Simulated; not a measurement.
Method: DFT PBE, scalar-relativistic, plane waves, PAW. All cells share a 420 eV cutoff and Γ-centred k meshes spaced at most about 0.3 Å⁻¹ (about 0.25 or finer for metals, 2π included). No spin polarisation.

Each guess is relaxed in cell and atoms at zero pressure, on a coarse mesh first where it starts far from rest and then on a converged one. The steps can't lower the symmetry of the start, but it can rise. Energies are static (0 K, no zero-point motion).

Two unrelaxed guesses for La3O2:

A.

```
La O
1.0
     4.58039    0.00000    0.00000
    -2.29019    3.96673    0.00000
     0.00000    0.00000    7.24145
La O
3 2
Direct
  0.33333 0.66667 0.63000
  0.66667 0.33333 0.37000
  0.00000 0.00000 0.00000
  0.33333 0.66667 0.23500
  0.66667 0.33333 0.76500
```

B.

```
La O
1.0
    -2.70820    2.70820    3.64476
     2.70820   -2.70820    3.64476
     2.70820    2.70820   -3.64476
La O
3 2
Cartesian
  0.0000 2.7082 0.0000
  2.7082 0.0000 0.0000
  0.0000 0.0000 3.6448
  0.0000 2.7082 1.8224
  2.7082 0.0000 1.8224
```

Question: Where do they end, and which end is lower?

Answer: A ends lower, by 1.02 eV/atom. A: P-3m1 at 26.3 Å³/atom → P-3m1 at 22.3 Å³/atom; B: I4/mmm at 21.4 Å³/atom → I4/mmm at 42.4 Å³/atom. Counting O atoms around La (those within 1.25 times the shortest such distance or 1.15 times the sum of covalent radii, 1.27 where that leaves under three; the shortest distance is added where it exceeds 1.18 times the sum of covalent radii; a slash parts the counts of unlike sites), the end of A has La 3/6 and the end of B has La 2/8 from 4.1 Å. End of A. Conventional cell: a = 3.689 Å, c = 9.458 Å. La on a site of symmetry 3m is surrounded by 3 O at 2.66 Å; around La on a site of symmetry -3m lie 6 O at 2.53 Å; O has 6 La at 2.53–2.66 Å. End of B. Conventional cell: a = 6.960 Å, c = 8.754 Å. La on a site of symmetry mmm is surrounded by 2 O at 2.19 Å and 2 La at 3.48 Å; around La on a site of symmetry 4/mmm lie 4 La at 3.48 Å and 8 O at 4.11 Å; O is surrounded by 2 La at 2.19 Å and 4 La at 4.11 Å.

Ends held by symmetry can be saddle points. In P-3m1, I4/mmm an odd number of electrons in the primitive cell allows no gap without spin; a larger cell or a magnetic state could open one. A magnetic state wasn't ruled out in cells without spin, among them P-3m1, I4/mmm.
